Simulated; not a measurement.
Theory: DFT PBE, scalar-relativistic, plane waves, PAW. All cells share a 420 eV cutoff and Γ-centred k meshes spaced about 0.3 Å⁻¹ or finer (0.25 for metals, 2π included). No spin polarisation in the final relaxations.

Temperature and zero-point effects are left out. All come from trial cells, and lower structures may exist.

Question: Which of these relaxed structures of Ta5AlB2 is the lowest in energy?
1.

```
Ta Al B
1.0
     6.53123   -3.53776    0.00000
     6.53123    3.53776    0.00000
     0.00000    0.00000    5.10076
Ta Al B
10 2 4
Direct
  0.32429 0.32429 0.50000
  0.32429 0.32429 0.00000
  0.20753 0.79247 0.25000
  0.00987 0.26578 0.25000
  0.73422 0.99013 0.25000
  0.67571 0.67571 0.00000
  0.67571 0.67571 0.50000
  0.79247 0.20753 0.75000
  0.99013 0.73422 0.75000
  0.26578 0.00987 0.75000
  0.59518 0.40482 0.25000
  0.40482 0.59518 0.75000
  0.00100 0.61667 0.25000
  0.38333 0.99900 0.25000
  0.61667 0.00100 0.75000
  0.99900 0.38333 0.75000
```

2.

```
Ta Al B
1.0
    -3.14735    3.14735    5.88294
     3.14735   -3.14735    5.88294
     3.14735    3.14735   -5.88294
Ta Al B
10 2 4
Direct
  0.80299 0.30299 0.83590
  0.53290 0.03290 0.83590
  0.19701 0.69701 0.16410
  0.46710 0.96710 0.16410
  0.30299 0.46710 0.50000
  0.03290 0.19701 0.50000
  0.69701 0.53290 0.50000
  0.96710 0.80299 0.50000
  0.50000 0.50000 0.00000
  0.00000 0.00000 0.00000
  0.25000 0.25000 0.00000
  0.75000 0.75000 0.00000
  0.61996 0.88004 0.50000
  0.38004 0.11996 0.50000
  0.11996 0.61996 0.73992
  0.88004 0.38004 0.26008
```

3.

```
Ta Al B
1.0
     3.14681    0.00000    0.00000
    -1.57340    2.72521    0.00000
     0.00000    0.00000   14.63449
Ta Al B
5 1 2
Direct
  0.66667 0.33333 0.33390
  0.33333 0.66667 0.15889
  0.66667 0.33333 0.84111
  0.33333 0.66667 0.66610
  0.00000 0.00000 0.50000
  0.00000 0.00000 0.00000
  0.00000 0.00000 0.24465
  0.00000 0.00000 0.75535
```

Answer: 2. It has space group I4/mcm (No. 140); the next, 1, with space group Cmcm (No. 63), lies 222 meV/atom higher. Counting Al or Ta atoms around B (for each partner element, those within 1.25 times its shortest distance or 1.15 times the sum of covalent radii, where it is the nearest in units of that sum or under 1.3), the lowest has B 8 and the next has B 9.

Spin–orbit coupling, which can matter for Ta, is left out. With atoms moved at random, I4/mcm came back. Without a clear test, and held by symmetry: Cmcm and P-3m1.

Some candidate types were left out of the draw beforehand, so a known form may be missing.

Time and hardware: 6 of the runs behind this (PBE cell relaxation; inputs of 8 to 16 atoms) took 9 s to 2.4 min of wall time each (median 32 s), on one thread of AMD EPYC 9R45 (Zen 5). Launch command: `dft run input.yaml --threads 1 --pin off --max-ram 2560MiB --backend cpu --events-out ev --progress --plain --runs-dir out`. The hosts were shared with other jobs. The program was a development build.
